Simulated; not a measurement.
Levels of theory for BaCaTi2O6 (tetragonal BaTiO3 sites, Pmm2)

All numbers come from a plane-wave code. These are computed values for a non-magnetic cell that may be hypothetical; none is a measurement.

BaCaTi2O6 on the sites of tetragonal BaTiO3 (relaxed group Pmm2), relaxed with r2SCAN. It is orthorhombic, Pmm2 (No. 25); conventional cell a = 3.888 Å, b = 7.772 Å, c = 4.100 Å, 12.39 Å³ an atom. Around Ca lie 8 O at 2.44–2.71 Å; around Ti lie 6 O at 1.80–2.30 Å; around O lie 2 Ti at 1.96 Å and 1 Ca at 2.44 Å and 2 Ba at 2.77–2.99 Å; around O lie 2 Ti at 1.91 Å and 2 Ca at 2.44 Å; around O lie 2 Ti at 1.80–2.30 Å and 2 Ca at 2.71 Å and 2 Ba at 2.84 Å; around Ba lie 12 O at 2.77–2.99 Å; around O lie 2 Ti at 2.01 Å and 4 Ba at 2.77–2.88 Å.

Relaxed lattice by functional, symmetry kept:

| functional | k mesh | a (Å) | b (Å) | c (Å) | volume (Å³/atom) |
| --- | --- | --- | --- | --- | --- |
| PBE | 6×4×6 | 3.862 | 7.750 | 4.363 | 13.06 |
| r2SCAN | 6×4×6 | 3.888 | 7.772 | 4.100 | 12.39 |
| PBEsol | 6×4×6 | 3.879 | 7.748 | 4.046 | 12.16 |

Gaps on the r2SCAN cell, each the least over its mesh and the special points:
```
  level  k mesh  gap (eV)      kind  edges  least direct gap (eV)
    PBE   6×4×6      2.06  indirect  U → Γ                   2.45
PBE+SOC   6×4×6      2.06  indirect  U → Γ                   2.45
 r2SCAN   6×4×6      2.44  indirect  U → Γ                   2.83
  HSE06   4×2×4      3.55  indirect  U → Γ                   3.97
   PBE0   4×2×4      4.30  indirect  U → Γ                   4.72
```
PBE: smearing of 0.02 eV; the others have fixed occupations.
Wave cutoffs: 420 eV, 500 eV (r2SCAN).

With HSE06 the valence top lies at U and the conduction bottom at Γ, 3.55 eV higher; the smallest vertical gap, at Z, is 3.97 eV. Spin-orbit coupling changes the PBE gap by 0.00 eV, to 2.06 eV.

r2SCAN covers 25 % of the step from PBE to HSE06. For gaps to 0.1 eV, spin-orbit coupling (up to 0.01 eV here) can be left out. All these functionals give a gap of the same kind, indirect.

On the PBEsol cell (a = 3.879 Å, b = 7.748 Å, c = 4.046 Å), with PBEsol: All optical modes at Γ are real, from 121 to 746 cm⁻¹ without the longitudinal term; this says nothing of other wave vectors. With the long-range field the highest mode reaches 808 cm⁻¹. The clamped-ion dielectric constant comes out as 6.04, 6.02 and 5.34 along x, y and z. With the ions relaxed, ε⁰ is 101, 111 and 24 along x, y and z. Born charges, averaged over directions: Ca +2.55, Ti +6.27, O -3.14 to -2.68, Ba +2.77 e. The program notes that the ground state's band table doesn't vouch for all the bands that the response reads.

Only the levels marked +SOC include spin-orbit coupling.

The meshes of the hybrids are coarse, so their gaps aren't converged to the digits shown.

Run times: 9 timed runs behind this took 28 s to 5.9 min of wall time each (median 1.8 min), on 2 threads of AMD EPYC 7R13 (Zen 3), plus one NVIDIA H100 GPU for 4 of the runs. For example: PBE band structure (10 atoms), 28 s on 2 threads; r2SCAN single point (10 atoms), 35 s on 2 threads; PBEsol phonon run, 1.8 min on one NVIDIA H100 GPU, with 2 threads; PBE0 single point (10 atoms), 2 min on one NVIDIA H100 GPU, with 2 threads; r2SCAN relaxation (10 atoms), 4.5 min on 2 threads; PBE relaxation (10 atoms), 5.9 min on 2 threads. Launch command of the longest: `dft run input.yaml --threads 2 --pin off --max-ram 29491MiB --backend cpu --events-out ev --progress --plain --runs-dir out`. The times give a sense of scale, and aren't a controlled comparison. The hosts were shared, and the program was a development build.
